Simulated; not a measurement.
The calculation used an electronic-structure code, DFT PBE, scalar-relativistic, plane waves, PAW. Settings: cutoff 420 eV, Γ-centred meshes spaced at most about 0.3 Å⁻¹, and about 0.25 Å⁻¹ or finer for metals (2π included), Gaussian smearing. No spin polarisation.

Each guess is relaxed in cell and atoms at zero pressure, on a coarse mesh first where it starts far from rest and then on a converged one. The steps can't lower the symmetry of the start, but it can rise. Energies are static (0 K, no zero-point motion).

Two unrelaxed guesses for CsGe3Cl:

A.

```cif
data_structure
_symmetry_space_group_name_H-M 'Pm-3m'
_symmetry_Int_Tables_number 221
_cell_length_a 5.2439
_cell_length_b 5.2439
_cell_length_c 5.2439
_cell_angle_alpha 90.000
_cell_angle_beta 90.000
_cell_angle_gamma 90.000
_cell_volume 144.20
loop_
_atom_site_label
_atom_site_type_symbol
_atom_site_symmetry_multiplicity
_atom_site_Wyckoff_symbol
_atom_site_fract_x
_atom_site_fract_y
_atom_site_fract_z
_atom_site_occupancy
Cs1 Cs 1 b 0.50000 0.50000 0.50000 1
Ge1 Ge 3 c 0.00000 0.50000 0.50000 1
Cl1 Cl 1 a 0.00000 0.00000 0.00000 1
```

B.

```cif
data_structure
_symmetry_space_group_name_H-M 'R-3m:H'
_symmetry_Int_Tables_number 166
_cell_length_a 6.7333
_cell_length_b 6.7333
_cell_length_c 11.9966
_cell_angle_alpha 90.000
_cell_angle_beta 90.000
_cell_angle_gamma 120.000
_cell_volume 471.03
loop_
_atom_site_label
_atom_site_type_symbol
_atom_site_symmetry_multiplicity
_atom_site_Wyckoff_symbol
_atom_site_fract_x
_atom_site_fract_y
_atom_site_fract_z
_atom_site_occupancy
Cs1 Cs 3 b 0.33333 0.66667 0.16667 1
Ge1 Ge 9 e 0.16667 0.33333 0.33333 1
Cl1 Cl 3 a 0.00000 0.00000 0.00000 1
```

Question: Where do they end, and which end is lower?

Answer: B ends lower, by 1.47 eV/atom. A: Pm-3m at 28.8 Å³/atom → Pm-3m (antiperovskite type) at 44.9 Å³/atom; B: R-3m at 31.4 Å³/atom → R-3m at 40.2 Å³/atom. The shortest distance is 3.04 Å (Cs–Ge) in the end of A and 2.86 Å (Ge–Cl and Ge–Ge) in the end of B. End of A. Conventional cell: a = 6.077 Å. Cs has 6 Ge at 3.04 Å; Ge is surrounded by 2 Cs at 3.04 Å, 4 Cl at 4.30 Å and 8 Ge at 4.30 Å; around Cl lie 12 Ge at 4.30 Å (long contacts). End of B. Conventional cell: a = 5.728 Å, c = 21.225 Å. Around Cs lie 6 Ge at 3.90 Å; around Ge lie 2 Cl at 2.86 Å, 4 Ge at 2.86 Å and 2 Cs at 3.90 Å; Cl has 6 Ge at 2.86 Å.

Ends held by symmetry can be saddle points. Even the lowest of the cells shown lies +0.14 eV/atom against the elements. Some candidate types were left out of the draw beforehand, so a known form may be missing.
